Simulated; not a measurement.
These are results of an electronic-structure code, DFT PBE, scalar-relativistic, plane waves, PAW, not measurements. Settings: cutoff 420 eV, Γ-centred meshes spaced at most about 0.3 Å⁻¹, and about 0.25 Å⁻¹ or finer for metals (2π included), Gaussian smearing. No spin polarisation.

Temperature and zero-point effects are left out.

Question: Which of these relaxed structures of Sn2H3Br is the lowest in energy?
1.

```xyz
6
Lattice="5.8094 0.0000 0.0000 0.0000 4.8064 0.0000 -0.0586 0.0000 6.1296" Properties=species:S:1:pos:R:3 pbc="T T T"
Sn    0.1391    0.0000    5.7917
Sn    1.6475    2.4032    0.0589
H     4.7389    0.0000    0.8353
H     5.2432    0.0000    4.2186
H     3.1936    2.4032    5.5388
Br    2.2205    2.4032    2.5644
```

2.

```xyz
6
Lattice="5.2622 0.0000 0.0000 -2.6311 4.5572 0.0000 0.0000 0.0000 5.4000" Properties=species:S:1:pos:R:3 pbc="T T T"
Sn    2.6311    1.5191    4.1521
Sn    0.0000    3.0382    1.2480
H     2.6311    0.0000    0.0000
H     1.3156    2.2786    0.0000
H    -1.3156    2.2786    0.0000
Br    0.0000    0.0000    2.7000
```

3.

```xyz
6
Lattice="3.5048 0.0000 0.0000 0.0000 4.0226 0.0000 0.0000 0.0000 11.0460" Properties=species:S:1:pos:R:3 pbc="T T T"
Sn    1.7524    0.0000    2.6347
Sn    0.0000    0.0000    5.2869
H     0.0000    2.0113   10.6736
H     0.0000    2.0113    9.9224
H     1.7524    2.0113    3.3388
Br    1.7524    2.0113    6.8045
```

Answer: 2. The next of these, cell 1, lies 14 meV/atom higher. Forms: cell 2 P-3m1; cell 1 Pm; cell 3 Pmm2. Counting Br or H atoms around Sn (for each partner element, those within 1.25 times its shortest distance or 1.15 times the sum of covalent radii, where it is the nearest in units of that sum or under 1.3; a slash parts the counts of unlike sites): cell 2 has Sn 3; cell 1 has Sn 2; cell 3 has Sn 2/4. Cell 3 holds H–H pairs as short as in free H₂ molecules (shortest 0.75 Å) (bonds between like non-metal atoms; other contacts aren't counted). All come from invented guesses. The lowest form computed isn't among them: it has space group P3m1 (No. 156), 31.5 Å³/atom and lies 91 meV/atom below the best shown.

For metals, differences of a few meV/atom aren't resolved. Weakly bound directions are ill-defined at this level, which has no dispersion term (P-3m1, Pm, Pmm2), and this can change margins and order among such cells. With hydrogen, zero-point motion can shift such differences by 10 meV/atom or more. Cells relaxed within their symmetry can be saddle points. Some types were kept out of the candidates beforehand, so the set may lack a known form.
